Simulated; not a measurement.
input.yaml

```yaml
crystal:
  lattice:
    - [4.0126186476, 0.0, 0.0]
    - [0.0, 4.0126186476, 0.0]
    - [0.0, 0.0, 4.0126186476]
  atoms:
    - { symbol: Be, position: [1.0, 0.0, 1.0] }
    - { symbol: Be, position: [0.5, 0.5, 0.5] }
    - { symbol: Be, position: [0.25, 0.0, 0.5] }
    - { symbol: Be, position: [0.75, 1.0, 0.5] }
    - { symbol: Be, position: [0.5, 0.25, 1.0] }
    - { symbol: Be, position: [0.5, 0.75, 0.0] }
    - { symbol: Be, position: [0.0, 0.5, 0.25] }
    - { symbol: Be, position: [0.0, 0.5, 0.75] }
hamiltonian:
  xc: pbe
  pseudopotentials:
    kind: paw
    paw:
      Be: "pseudopotentials/Be.paw"
basis:
  ecutwfc: 420
  fft_grid_basis: typed
kpoints:
  mp_grid: { grid: [8, 8, 8], shift: [0, 0, 0] }
magnetization:
  spin_polarized: false
scf:
  occupations: { method: fermi_dirac, width: 0.1 }
```

and its output:

```
Engine: dft, x86_64-unknown-linux-gnu
Pseudopotentials: kind: paw
Pseudopotential: Be, paw, valence charge 2, recommended cutoff 420 eV (normal) 
Functional definition: PBE
  parameter kappa = 0.804
  parameter beta = 0.06672455060314922
  exchange = pbe_x(kappa = kappa, mu = beta*pi^2/3)
  correlation = pbe_c(beta = beta)
Crystal: 8 atoms, lattice volume = 64.608 Å³
Basis set: ecut = 420 eV, 1237 PW (Γ)
Bands: 16, of which v1, the nominal top of the filled ones, is band 8 counted from 1 (7 counted from 0)
Symmetry: 48 space group operations
Space group: Pm-3n (ITA 223), of the structure as read, at distance tolerance 4.0e-5 Å
k-points: 35 of 512
Non-local potential: Be, projectors of the file, l = 0: 2, l = 1: 2, l = 2: 1
PAW form: soft (Blöchl's): semilocal exchange-correlation on the pseudo side does not see the compensation charge
PAW one-centre angular grid: Be, 110 points (default); XC on 64 Gauss nodes
Initial density: superposition of atomic densities (neutral atoms: chi_scale 0, normalization atom), corrected by the library's trained network
Initial wavefunctions: pseudopotential atomic-orbital guess
Functional: x = pbe(κ = 0.804, μ = 0.2195149727645171), c = pbe(β = 0.06672455060314922)
SCF iter   1: F=—  HF=-741.298084 eV  |F-HF|=—  |Δ(HF+E_count)|=         —  Δρ=5.97e-3  dr2=3.65e-2  ethr=1.77e-3  ⟨swp⟩=5.6  Hψ=3296  notcnv=0  defer=7
SCF iter   2: F=—  HF=-741.288454 eV  |F-HF|=—  |Δ(HF+E_count)|=   9.63e-3  Δρ=3.32e-3  dr2=1.11e-2  ethr=2.28e-4  ⟨swp⟩=1.0  Hψ=840  notcnv=0  defer=9
SCF iter   3: F=—  HF=-741.284227 eV  |F-HF|=—  |Δ(HF+E_count)|=   4.23e-3  Δρ=1.40e-4  dr2=1.47e-5  ethr=6.96e-5  ⟨swp⟩=2.7  Hψ=793  notcnv=0  defer=9
SCF iter   4: F=—  HF=-741.284216 eV  |F-HF|=—  |Δ(HF+E_count)|=   1.08e-5  Δρ=1.97e-5  dr2=3.37e-7  ethr=9.16e-8  ⟨swp⟩=2.5  Hψ=829  notcnv=0  defer=9
iter 5 did not close the SCF: its close was put off for the readings that it lacked (scf_convergence_deferred on its scf_iter line)
SCF iter   5: F=-741.284216 eV  HF=-741.284216 eV  |F-HF|=8.45e-10  |Δ(HF+E_count)|=   1.53e-7  Δρ=1.21e-6  dr2=1.28e-9  ethr=2.11e-9  ⟨swp⟩=2.6  Hψ=798  notcnv=0  defer=9
SCF iter   6: F=-741.284216 eV  HF=-741.284216 eV  |F-HF|=0.00e0  |Δ(HF+E_count)|=  4.34e-10  Δρ=2.43e-8  dr2=2.77e-13  ethr=8.02e-12  ⟨swp⟩=1.0  Hψ=1511  notcnv=0
SCF 1 converged in 6 iterations: F = -741.284216 eV  dr2 = 2.77e-13
SCF converged after 6 iterations
Free energy (F): -741.284216 eV
Harris-Foulkes:  -741.284216 eV  (|F-HF|=0.00e0)
Internal energy: -741.244433 eV  (E = F + TS)
E sigma→0 (E₀):  -741.264324 eV
Entropy (-TS):   -0.039783 eV (-4.973 meV/atom)
Fermi energy:    7.699118 eV
--- Per-component energies (eV) ---
  E_band       = 47.223284
  E_kinetic    = 167.060500
  E_local      = 20.884938  (includes V_loc(G=0)·N_el)
  E_nonlocal   = 35.554676
  E_hartree    = 0.372300
  E_xc         = -157.640374
  E_vxc        = -165.635049  (∫ρ·V_xc dr)
  E_paw        = -476.553744  (= ΣΔE_a)
  E_vpaw       = -11.386377  (= ΣTr[D̂ρ^β])
  E_aug_tail   = -0.000006  (compensation charges beyond the density's cutoff)
  E_ewald      = -330.922724
  E_smearing   = -0.039783  (= −TS)
  E_closure    = 0.000000  (closes the sum)
  Σ components = -741.284216   (vs F -741.284216, Δ=0.00e0)
```

Cost: the run behind this (8 atoms in its input) took 1.7 s of wall time on 2 threads (processor not recorded). The program was a development build.
